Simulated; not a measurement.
Input

```yaml
crystal:
  lattice:
    - [0.0, 1.80452421, 1.80452421]
    - [1.80452421, 0.0, 1.80452421]
    - [1.80452421, 1.80452421, 0.0]
  atoms:
    - { symbol: Cu, position: [0.0, 0.0, 0.0] }
hamiltonian:
  xc: lda
  pseudopotentials:
    kind: paw
    paw:
      Cu: "pseudopotentials/Cu.paw"
basis:
  ecutwfc: 420
  fft_grid_basis: typed
kpoints:
  mp_grid: { grid: [25, 25, 25], shift: [0, 0, 0] }
magnetization:
  spin_polarized: false
scf:
  occupations: { method: fermi_dirac, width: 0.1 }
output:
  stress: true
```

Terminal output

```
Warning: the record states the generating functional pbe (its physics header spells it `PBE`), which answers neither for hamiltonian.xc's functional nor for the lda family's — results may be inconsistent (PPs are generated against a specific XC)
Engine: dft, aarch64-unknown-linux-gnu
Pseudopotentials: kind: paw
Pseudopotential: Cu, paw, valence charge 19, recommended cutoff 420 eV (normal) 
Functional definition: SPW92
  exchange = slater_x
  correlation = pw_c
Crystal: 1 atoms, lattice volume = 11.752 Å³
Basis set: ecut = 420 eV, 259 PW (Γ)
Bands: 14, of which v1, the nominal top of the filled ones, is band 10 counted from 1 (9 counted from 0)
Symmetry: 48 space group operations
Space group: Fm-3m (ITA 225), of the structure as read, at distance tolerance 2.3e-5 Å
k-points: 455 of 15625
Non-local potential: Cu, projectors of the file, l = 0: 3, l = 1: 2, l = 2: 3, l = 3: 1
PAW form: soft (Blöchl's): semilocal exchange-correlation on the pseudo side does not see the compensation charge
PAW frozen core: Cu, regenerated for the run's functional, and the local potential with it (the file was generated under x = pbe(κ = 0.804, μ = 0.2195149727645171), c = pbe(β = 0.06672455060314922))
PAW one-centre angular grid: Cu, 590 points (default); XC on 64 Gauss nodes
Initial density: superposition of atomic densities (neutral atoms: chi_scale 0, normalization atom), corrected by the library's trained network
Initial wavefunctions: pseudopotential atomic-orbital guess
Functional: x = slater, c = lda
SCF iter   1: F=—  HF=-6555.698584 eV  |F-HF|=—  |Δ(HF+E_count)|=         —  Δρ=2.38e-2  dr2=2.99e-2  ethr=1.77e-3  ⟨swp⟩=5.3  Hψ=31790  notcnv=0
SCF iter   2: F=—  HF=-6555.691024 eV  |F-HF|=—  |Δ(HF+E_count)|=   7.56e-3  Δρ=1.74e-3  dr2=2.82e-4  ethr=1.57e-4  ⟨swp⟩=2.7  Hψ=13838  notcnv=0  defer=54
SCF iter   3: F=—  HF=-6555.690981 eV  |F-HF|=—  |Δ(HF+E_count)|=   4.25e-5  Δρ=1.40e-3  dr2=6.09e-5  ethr=1.49e-6  ⟨swp⟩=2.1  Hψ=10114  notcnv=0  defer=54
SCF iter   4: F=—  HF=-6555.691017 eV  |F-HF|=—  |Δ(HF+E_count)|=   3.59e-5  Δρ=2.51e-5  dr2=4.61e-8  ethr=3.21e-7  ⟨swp⟩=1.0  Hψ=6338  notcnv=0  defer=54
iter 5 did not close the SCF: its close was put off for the readings that it lacked (scf_convergence_deferred on its scf_iter line)
SCF iter   5: F=-6555.691017 eV  HF=-6555.691017 eV  |F-HF|=1.82e-10  |Δ(HF+E_count)|=   1.16e-7  Δρ=4.82e-6  dr2=9.15e-10  ethr=2.42e-10  ⟨swp⟩=2.1  Hψ=10693  notcnv=0  defer=54
SCF iter   6: F=-6555.691017 eV  HF=-6555.691017 eV  |F-HF|=2.64e-11  |Δ(HF+E_count)|=  4.27e-11  Δρ=7.74e-7  dr2=3.29e-11  ethr=4.82e-12  ⟨swp⟩=1.8  Hψ=18113  notcnv=0
SCF 1 converged in 6 iterations: F = -6555.691017 eV  dr2 = 3.29e-11
SCF converged after 6 iterations
Free energy (F): -6555.691017 eV
Harris-Foulkes:  -6555.691017 eV  (|F-HF|=2.64e-11)
Internal energy: -6555.680364 eV  (E = F + TS)
E sigma→0 (E₀):  -6555.685690 eV
Entropy (-TS):   -0.010653 eV (-10.653 meV/atom)
Fermi energy:    16.451720 eV
--- Per-component energies (eV) ---
  E_band       = -362.271963
  E_kinetic    = 300.503844
  E_local      = -4043.570744  (includes V_loc(G=0)·N_el)
  E_nonlocal   = 393.949961
  E_hartree    = 1777.111434
  E_xc         = -89.155264
  E_vxc        = -115.628731  (∫ρ·V_xc dr)
  E_paw        = -1593.079679  (= ΣΔE_a)
  E_vpaw       = -451.748921  (= ΣTr[D̂ρ^β])
  E_aug_tail   = 0.000209  (compensation charges beyond the density's cutoff)
  E_ewald      = -3301.889785
  E_core_change = 0.449660  (= ΣΔE_core)
  E_smearing   = -0.010653  (= −TS)
  E_closure    = -0.000000  (closes the sum)
  Σ components = -6555.691017   (vs F -6555.691017, Δ=0.00e0)
--- Stress (GPa, compression-positive) ---
      -11.908794       0.000000       0.000000
        0.000000     -11.908794       0.000000
        0.000000       0.000000     -11.908794
  P = ⅓ Tr σ = -11.9088 GPa (-119.088 kbar)
```

Time and hardware: a run of the calculation behind this needed 1.1 s of wall time on 4 threads (processor not recorded). The program was a development build.
